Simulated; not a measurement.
A run on antifluorite Mg2Sn left the output below. The cell was relaxed with r2SCAN and then strained (uniaxial +2.45 % along x, other directions held), with the atoms relaxed again with r2SCAN; k points keep the names of the unstrained zone.

Structure:
```xyz
3
Lattice="0.0000 3.3799 3.3799 3.4627 0.0000 3.3799 3.4627 3.3799 0.0000" Properties=species:S:1:pos:R:3 pbc="T T T"
Sn    0.0000    0.0000    0.0000
Mg    1.7314    1.6900    1.6900
Mg    5.1941    5.0699    5.0699
```

Abridged output:
```
scf.n_extra_bands = 4 over 17 filled bands (N_el = 34.0): the run solves 21 bands
Pseudopotential: Sn, paw, valence charge 14, recommended cutoff 420 eV (normal)
Pseudopotential: Mg, paw, valence charge 10, recommended cutoff 420 eV (normal)
Functional definition: PBE
Crystal: 3 atoms, lattice volume = 79.117 Å³
Basis set: ecut = 420 eV, 1515 PW (Γ)
Symmetry: 16 space group operations
Space group: I4/mmm (ITA 139)
k-points: 30 of 216
preconditioner: auto → Kerker (q_TF=auto, 2.370 Å⁻¹)  [metal: Δε(μ)=0.021 eV  σ=0.020 eV  ℏωp=11.8 eV]
SCF converged after 8 iterations
Free energy (F): -9872.360793 eV
Internal energy: -9872.360529 eV  (E = F + TS)
E sigma→0 (E₀):  -9872.360661 eV
Entropy (-TS):   -0.000264 eV (-0.088 meV/atom)
Fermi energy:    6.756944 eV
--- Per-component energies (eV) ---
  E_band       = -834.623479
  E_kinetic    = 338.481410
  E_local      = -4421.041293
  E_nonlocal   = 159.044707
  E_hartree    = 1837.481064
  E_xc         = -439.405790
  E_vxc        = -169.709224
  E_paw        = -4723.890296
  E_vpaw       = -416.366713
  E_ewald      = -2623.030323
  E_smearing   = -0.000264
--- Forces (eV/Å), atoms counted from 1 ---
  atom   1  Sn      0.00000      0.00000      0.00000
  atom   2  Mg      0.00000      0.00000      0.00000
  atom   3  Mg      0.00000      0.00000      0.00000
--- Stress (GPa, compression-positive) ---
       -0.749638       0.000000       0.000000
        0.000000       0.353612       0.000000
        0.000000       0.000000       0.353612
  P = ⅓ Tr σ = -0.0141 GPa (-0.141 kbar)
--- Band table (eV; the first three rows and the last of 30) ---
  k-point 0: bands = […, -14.1049, -14.0998, -2.1847, 6.7436, 6.8503, 6.8503, 8.0975, 8.8815, 8.8815, 9.0134]
  k-point 1: bands = […, -14.1048, -14.0998, -1.9667, 4.9761, 6.4724, 6.5672, 8.0852, 9.3237, 9.3647, 10.1157]
  k-point 2: bands = […, -14.1043, -14.0996, -1.3925, 3.0008, 6.0690, 6.2070, 7.5548, 9.1929, 9.2982, 11.0213]
  k-point 29: bands = […, -14.1033, -14.1005, -0.4226, 2.6857, 3.6869, 4.2644, 8.2136, 8.2968, 11.0543, 11.0601]
```

The file bands.tsv (bands near the Fermi energy, numbered from 0, rounded):
```tsv
# k_distance	band_12	band_13	band_14	band_15	band_16	band_17	band_18	band_19	band_20
# fermi_ev = 6.756944
# [0, 0, 0] at k_distance = 0.000000
# [0.5, 0, 0.5] at k_distance = 0.929483
# [0.625, 0.25, 0.625] at k_distance = 1.254199
# [0.375, 0.375, 0.75] at k_distance = 1.814352
# [0.5, 0.5, 0.5] at k_distance = 2.381295
# [0.5, 0.25, 0.75] at k_distance = 3.038539
# levels_relative_to = fermi_ev
0.000	-20.857	-8.942	-0.013	0.093	0.093	1.341	2.125	2.125	2.256
0.929	-20.857	-7.200	-4.421	-2.072	-2.020	-0.214	0.204	6.868	7.364
1.254	-20.857	-7.237	-4.018	-3.447	-1.729	0.363	2.535	5.184	5.262
1.814	-20.857	-7.237	-4.018	-3.447	-1.729	0.363	2.535	5.184	5.262
2.381	-20.856	-7.713	-4.678	-0.839	-0.682	0.615	2.208	2.316	3.961
3.039	-20.858	-7.173	-3.644	-3.644	-2.598	2.577	2.801	2.801	3.064
```
In order the rows are Γ, X, U, K, L, W.

Task: Write the input file that gave this output.

Result:
```yaml
crystal:
  # lattice and atoms as above
kpoints:
  mp_grid: { grid: [6, 6, 6] }
  band_path:
    path:
      - [0.0, 0.0, 0.0]
      - [0.5, 0.0, 0.5]
      - [0.625, 0.25, 0.625]
      - [0.375, 0.375, 0.75]
      - [0.5, 0.5, 0.5]
      - [0.5, 0.25, 0.75]
    npoints: 1
hamiltonian:
  xc: pbe
scf:
  occupations: { method: fermi_dirac, width: 0.02 }
  n_extra_bands: 4
output:
  forces: true
  stress: true
  eigenvalues: true
```
A single point prints forces and stress when the output block asks for them. Keys that only write grids to files are left aside. This is the file that was run; thresholds and some counts can't be read off the log exactly.

PBE gives no gap: the lowest nominally empty band dips 0.31 eV below the top of the last filled one (its bottom at X, the top at Γ), so the cell is a metal or semimetal at this level.

Command: `dft run input.yaml --threads 4 --pin off --max-ram 3686MiB --backend cpu --events-out ev --progress --plain --runs-dir out`.

Spin-unpolarised throughout; all numbers are computed.

Spin-orbit coupling is left out, which matters wherever the heavy atoms make up the band edges.

Cost: the PBE single point behind this (3 atoms in its input) took 2.9 s (wall time) on 4 threads (processor not recorded). The program was a development build.
